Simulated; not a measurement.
## GeBr$_{2}$: relaxation of cell and atoms

Theory: DFT, PBE, PAW with the program's default frozen-core files, scalar-relativistic.

Command: `dft run input.yaml --threads 1 --pin off --max-ram 3072MiB --backend cpu --events-out ev --progress --plain --runs-dir out` The run took about 200 s on 1 thread of a shared machine.

```yaml
crystal:
  lattice:
    - [3.4440981184, 0.0, 0.0]
    - [-1.7220490592, 2.9826764637, 0.0]
    - [0.0, 0.0, 5.5105569895]
  atoms:
    - { symbol: Ge, position: [0.0, 0.0, 0.0] }
    - { symbol: Br, position: [0.3333333333, 0.6666666667, 0.25] }
    - { symbol: Br, position: [0.6666666667, 0.3333333333, 0.75] }
kpoints:
  mp_grid: { grid: [12, 12, 7] }
scf:
  occupations: { method: fermi_dirac, width: 0.05 }
hamiltonian:
  xc: pbe
  pseudopotentials: { kind: paw }
output:
  forces: true
  stress: true
relax:
  f_tol: 0.005
  max_steps: 80
  cell: {}
```

The cell is built from the CdI2 type as a first guess.

The cutoff is 420 eV; energies and pressures of the walk include the program's estimate of the Pulay term.

Each frame lists the cell vectors (Å), then Cartesian positions (Å) and forces (eV/Å). Free energies count from the first step, -9859.6646 eV.

The walk took 19 evaluations in all; steps that aren't listed are left out.

Step 1: E = 0.0 meV, P = 45.72 GPa

```
cell 3.4441 0.0000 0.0000 -1.7220 2.9827 0.0000 0.0000 0.0000 5.5106
Ge    0.0000    0.0000    0.0000     0.000   0.000   0.000
Br    0.0000    1.9885    1.3776     0.000   0.000   4.143
Br    1.7220    0.9942    4.1329     0.000   0.000  -4.143
```

Step 2: E = -2217.8 meV, P = 20.52 GPa

```
cell 3.6117 0.0000 0.0000 -1.8058 3.1278 0.0000 0.0000 0.0000 5.7249
Ge    0.0000    0.0000    0.0000     0.000   0.000   0.000
Br    0.0000    2.0852    1.5511     0.000   0.000   1.279
Br    1.8058    1.0426    4.1739     0.000   0.000  -1.279
```

Step 3: E = -2943.6 meV, P = 9.77 GPa

```
cell 3.7493 0.0000 0.0000 -1.8747 3.2470 0.0000 0.0000 0.0000 5.9928
Ge    0.0000    0.0000    0.0000     0.000   0.000   0.000
Br    0.0000    2.1647    1.6060     0.000   0.000   0.566
Br    1.8747    1.0823    4.3868     0.000   0.000  -0.566
```

Step 4: E = -3265.2 meV, P = 2.62 GPa

```
cell 3.9151 0.0000 0.0000 -1.9576 3.3906 0.0000 0.0000 0.0000 6.1981
Ge    0.0000    0.0000    0.0000     0.000   0.000   0.000
Br    0.0000    2.2604    1.6224     0.000   0.000   0.114
Br    1.9576    1.1302    4.5757     0.000   0.000  -0.114
```

Step 5: E = -3300.4 meV, P = 0.28 GPa

```
cell 3.9900 0.0000 0.0000 -1.9950 3.4554 0.0000 0.0000 0.0000 6.3110
Ge    0.0000    0.0000    0.0000     0.000   0.000   0.000
Br    0.0000    2.3036    1.6111     0.000   0.000   0.045
Br    1.9950    1.1518    4.6999     0.000   0.000  -0.045
```

Step 6: E = -3300.9 meV, P = 0.01 GPa

```
cell 3.9934 0.0000 0.0000 -1.9967 3.4584 0.0000 0.0000 0.0000 6.3228
Ge    0.0000    0.0000    0.0000     0.000   0.000   0.000
Br    0.0000    2.3056    1.6182     0.000   0.000   0.002
Br    1.9967    1.1528    4.7046     0.000   0.000  -0.002
```

Step 7: E = -3300.9 meV, P = -0.01 GPa

```
cell 3.9915 0.0000 0.0000 -1.9958 3.4568 0.0000 0.0000 0.0000 6.3325
Ge    0.0000    0.0000    0.0000     0.000   0.000   0.000
Br    0.0000    2.3045    1.6200     0.000   0.000   0.000
Br    1.9958    1.1523    4.7126     0.000   0.000   0.000
```

Step 8: E = -3379.7 meV, P = 1.60 GPa (the cell of the step before, solved again on a basis chosen afresh, hence the jump)

```
cell 3.9915 0.0000 0.0000 -1.9958 3.4568 0.0000 0.0000 0.0000 6.3325
Ge    0.0000    0.0000    0.0000     0.000   0.000   0.000
Br    0.0000    2.3045    1.6200     0.000   0.000   0.001
Br    1.9958    1.1523    4.7126     0.000   0.000  -0.001
```

Step 9: E = -3417.5 meV, P = 0.67 GPa

```
cell 4.0411 0.0000 0.0000 -2.0205 3.4997 0.0000 0.0000 0.0000 6.6081
Ge    0.0000    0.0000    0.0000     0.000   0.000   0.000
Br    0.0000    2.3331    1.6059     0.000   0.000   0.022
Br    2.0205    1.1666    5.0022     0.000   0.000  -0.022
```

Step 10: E = -3426.4 meV, P = 0.15 GPa

```
cell 4.0714 0.0000 0.0000 -2.0357 3.5259 0.0000 0.0000 0.0000 6.7858
Ge    0.0000    0.0000    0.0000     0.000   0.000   0.000
Br    0.0000    2.3506    1.6012     0.000   0.000  -0.004
Br    2.0357    1.1753    5.1846     0.000   0.000   0.004
```

Step 11: E = -3428.0 meV, P = 0.00 GPa

```
cell 4.0818 0.0000 0.0000 -2.0409 3.5349 0.0000 0.0000 0.0000 6.9180
Ge    0.0000    0.0000    0.0000     0.000   0.000   0.000
Br    0.0000    2.3566    1.5975     0.000   0.000   0.000
Br    2.0409    1.1783    5.3205     0.000   0.000   0.000
```

Step 12: E = -3428.3 meV, P = 0.01 GPa

```
cell 4.0767 0.0000 0.0000 -2.0384 3.5306 0.0000 0.0000 0.0000 6.9768
Ge    0.0000    0.0000    0.0000     0.000   0.000   0.000
Br    0.0000    2.3537    1.6002     0.000   0.000   0.001
Br    2.0384    1.1769    5.3766     0.000   0.000  -0.001
```

Step 13: E = -3428.3 meV, P = 0.00 GPa

```
cell 4.0746 0.0000 0.0000 -2.0373 3.5287 0.0000 0.0000 0.0000 7.0044
Ge    0.0000    0.0000    0.0000     0.000   0.000   0.000
Br    0.0000    2.3524    1.6020     0.000   0.000  -0.001
Br    2.0373    1.1762    5.4023     0.000   0.000   0.001
```

Step 14: E = -3430.8 meV, P = 0.03 GPa (the cell of the step before, solved again on a basis chosen afresh, hence the jump)

Step 15: E = -3431.3 meV, P = 0.05 GPa

```
cell 4.0709 0.0000 0.0000 -2.0354 3.5255 0.0000 0.0000 0.0000 7.0923
Ge    0.0000    0.0000    0.0000     0.000   0.000   0.000
Br    0.0000    2.3503    1.6033     0.000   0.000   0.005
Br    2.0354    1.1752    5.4891     0.000   0.000  -0.005
```

Step 16: E = -3431.6 meV, P = 0.01 GPa

```
cell 4.0688 0.0000 0.0000 -2.0344 3.5237 0.0000 0.0000 0.0000 7.2204
Ge    0.0000    0.0000    0.0000     0.000   0.000   0.000
Br    0.0000    2.3491    1.6068     0.000   0.000  -0.003
Br    2.0344    1.1746    5.6136     0.000   0.000   0.003
```

Step 17: E = -3431.6 meV, P = 0.02 GPa

```
cell 4.0703 0.0000 0.0000 -2.0351 3.5250 0.0000 0.0000 0.0000 7.2698
Ge    0.0000    0.0000    0.0000     0.000   0.000   0.000
Br    0.0000    2.3500    1.6047     0.000   0.000   0.004
Br    2.0351    1.1750    5.6651     0.000   0.000  -0.004
```

Question: How does the relaxation end?

Answer: It converges, with a = 4.071 Å, b = 4.071 Å, c = 7.282 Å, α = 90.00°, β = 90.00°, γ = 120.00° (conventional cell, space group P-3m1). The last solve (on a basis chosen afresh for the final cell, so its energy is not quite comparable) gives E = -3431.8 meV, P = -0.01 GPa:
```
cell 4.0708 0.0000 0.0000 -2.0354 3.5254 0.0000 0.0000 0.0000 7.2819
Ge    0.0000    0.0000    0.0000     0.000   0.000   0.000
Br    0.0000    2.3503    1.6057     0.000   0.000  -0.001
Br    2.0354    1.1751    5.6762     0.000   0.000   0.001
```
